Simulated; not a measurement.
input.yaml

```yaml
crystal:
  lattice:
    - [4.3663314846, 0.0, 0.0]
    - [-2.1831657423, 3.781353987, 0.0]
    - [0.0, 0.0, 2.6804489287]
  atoms:
    - { symbol: Rh, position: [0.0, 0.0, 0.0] }
    - { symbol: Rh, position: [0.3333333333, 0.6666666667, 0.5] }
    - { symbol: Rh, position: [0.6666666667, 0.3333333333, 0.5] }
hamiltonian:
  xc: rpbe
  pseudopotentials:
    kind: paw
    paw:
      Rh: "pseudopotentials/Rh.paw"
basis:
  ecutwfc: 420
  fft_grid_basis: typed
kpoints:
  mp_grid: { grid: [11, 11, 15], shift: [0, 0, 0] }
magnetization:
  spin_polarized: false
scf:
  occupations: { method: fermi_dirac, width: 0.1 }
```

and its output:

```
Engine: dft, x86_64-unknown-linux-gnu
Pseudopotentials: kind: paw
Pseudopotential: Rh, paw, valence charge 17, recommended cutoff 420 eV (normal) 
Functional definition: RPBE
  parameter kappa = 0.804
  parameter beta = 0.06672455060314922
  exchange = rpbe_x(kappa = kappa, mu = beta*pi^2/3)
  correlation = pbe_c(beta = beta)
Crystal: 3 atoms, lattice volume = 44.256 Å³
Basis set: ecut = 420 eV, 903 PW (Γ)
Bands: 31, of which v1, the nominal top of the filled ones, is band 26 counted from 1 (25 counted from 0)
Symmetry: 24 space group operations
Space group: P6/mmm (ITA 191), of the structure as read, at distance tolerance 3.5e-5 Å
k-points: 128 of 1815
Non-local potential: Rh, projectors of the file, l = 0: 3, l = 1: 2, l = 2: 2, l = 3: 1
PAW form: soft (Blöchl's): semilocal exchange-correlation on the pseudo side does not see the compensation charge
PAW frozen core: Rh, regenerated for the run's functional, and the local potential with it (the file was generated under x = pbe(κ = 0.804, μ = 0.2195149727645171), c = pbe(β = 0.06672455060314922))
PAW one-centre angular grid: Rh, 590 points (default); XC on 64 Gauss nodes
Initial density: superposition of atomic densities (neutral atoms: chi_scale 0, normalization atom), corrected by the library's trained network
Initial wavefunctions: pseudopotential atomic-orbital guess
Functional: x = rpbe, c = pbe(β = 0.06672455060314922)
SCF iter   1: F=—  HF=-19230.568440 eV  |F-HF|=—  |Δ(HF+E_count)|=         —  Δρ=8.84e-3  dr2=2.08e-2  ethr=1.77e-3  ⟨swp⟩=5.0  Hψ=13346  notcnv=0
SCF iter   2: F=—  HF=-19230.570844 eV  |F-HF|=—  |Δ(HF+E_count)|=   2.40e-3  Δρ=5.25e-3  dr2=1.29e-2  ethr=4.07e-5  ⟨swp⟩=2.3  Hψ=6286  notcnv=0
SCF iter   3: F=—  HF=-19230.571103 eV  |F-HF|=—  |Δ(HF+E_count)|=   2.59e-4  Δρ=8.68e-4  dr2=4.79e-4  ethr=2.53e-5  ⟨swp⟩=1.0  Hψ=3968  notcnv=0
SCF iter   4: F=—  HF=-19230.571075 eV  |F-HF|=—  |Δ(HF+E_count)|=   2.79e-5  Δρ=4.99e-4  dr2=6.55e-5  ethr=9.39e-7  ⟨swp⟩=2.4  Hψ=6199  notcnv=0
SCF iter   5: F=—  HF=-19230.571063 eV  |F-HF|=—  |Δ(HF+E_count)|=   1.22e-5  Δρ=7.16e-5  dr2=1.03e-6  ethr=1.28e-7  ⟨swp⟩=2.1  Hψ=6328  notcnv=0
SCF iter   6: F=-19230.571062 eV  HF=-19230.571062 eV  |F-HF|=6.02e-9  |Δ(HF+E_count)|=   8.39e-8  Δρ=1.32e-5  dr2=3.27e-8  ethr=1.96e-10  ⟨swp⟩=2.4  Hψ=7964  notcnv=0
SCF 1 converged in 6 iterations: F = -19230.571062 eV  dr2 = 3.27e-8
SCF converged after 6 iterations
Free energy (F): -19230.571062 eV
Harris-Foulkes:  -19230.571062 eV  (|F-HF|=6.02e-9)
Internal energy: -19230.371185 eV  (E = F + TS)
E sigma→0 (E₀):  -19230.471124 eV
Entropy (-TS):   -0.199878 eV (-66.626 meV/atom)
Fermi energy:    20.564912 eV
--- Per-component energies (eV) ---
  E_band       = -335.568530
  E_kinetic    = 1716.614754
  E_local      = -4976.513893  (includes V_loc(G=0)·N_el)
  E_nonlocal   = 1063.181032
  E_hartree    = 1753.168339
  E_xc         = -664.401435
  E_vxc        = -832.815408  (∫ρ·V_xc dr)
  E_paw        = -10783.398187  (= ΣΔE_a)
  E_vpaw       = -812.382250  (= ΣTr[D̂ρ^β])
  E_aug_tail   = 0.002746  (compensation charges beyond the density's cutoff)
  E_ewald      = -7338.712210
  E_core_change = -0.312333  (= ΣΔE_core)
  E_smearing   = -0.199878  (= −TS)
  E_closure    = -0.000000  (closes the sum)
  Σ components = -19230.571062   (vs F -19230.571062, Δ=0.00e0)
```

Time and hardware: the run behind this (3 atoms in its input) needed 1.5 s of wall time on 2 threads (processor not recorded). The program was a development build.
